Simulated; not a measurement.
# Calculated Ga-69 NMR of the central transition for Ga2S3 under strain

Cell: a structure deposited in the COD, relaxed with PBE at fixed cell and then changed (z compressed by 1 %, ions relaxed).

```
CELL_PARAMETERS angstrom
5.55350 -3.19750 0.00000
5.55350 3.19750 0.00000
-3.63392 0.00000 5.94735
ATOMIC_POSITIONS crystal
Ga 0.63886 0.44378 0.12365
Ga 0.44378 0.63886 0.62365
Ga 0.26737 0.13183 0.11525
Ga 0.13183 0.26737 0.61525
S 0.90731 0.07567 0.97841
S 0.07567 0.90731 0.47841
S 0.43824 0.23962 0.50422
S 0.23962 0.43824 0.00422
S 0.59642 0.75947 0.01128
S 0.75947 0.59642 0.51128
```

Atom numbers follow the list; atoms alike are taken as one site, whose name carries the number of the first.

The numbers come from a DFT calculation (PBE, plane waves and PAW, scalar-relativistic, 420 eV cutoff, Γ-centred 8×8×7 k-points, Fermi–Dirac smearing 0.02 eV).

Ga-69 has I = 3/2 and Q = 171.0 mb (Pyykkö 2018); at 16.4 T its Larmor frequency is ν₀ = 168.1 MHz. Only the quadrupole interaction is simulated: positions count from each site's isotropic chemical shift, and shift anisotropy, dipolar and J coupling are left out.

(1) Give C_Q, η, the quadrupolar product P_Q = |C_Q|(1 + η²/3)^½, the second-order isotropic shift and the breadth of the pattern (static powder) for each Ga site.

Results:

(1) 

```
site         first shell  C_Q (MHz)     η  P_Q (MHz)  δ_QIS (ppm)  breadth (kHz)
 Ga1  4 S at 2.21–2.34 Å      -22.4  0.36       22.9         -464            514
 Ga3  4 S at 2.21–2.33 Å      -23.5  0.17       23.6         -493            493
```

δ_QIS = −(ν_Q²/30ν₀²)[I(I+1) − 3/4](1 + η²/3) × 10⁶ ppm with ν_Q = 3|C_Q|/[2I(2I−1)]; it falls as 1/B₀² in ppm, and the breadth as 1/B₀ in kHz.

At Ga1 and Ga3 V_zz points along its shortest bond, to S (within 5°) in each case.

The run behind this (10 atoms in its input) took 1.7 min (wall time) on 4 threads of Intel Xeon Platinum 8488C (Sapphire Rapids), with a peak memory of 1.6 GiB. Command: `dft run input.yaml --threads 4 --pin off --max-ram 8192MiB --backend cpu --events-out ev --progress --plain --runs-dir out`. The host was shared with other jobs. The program was a development build.
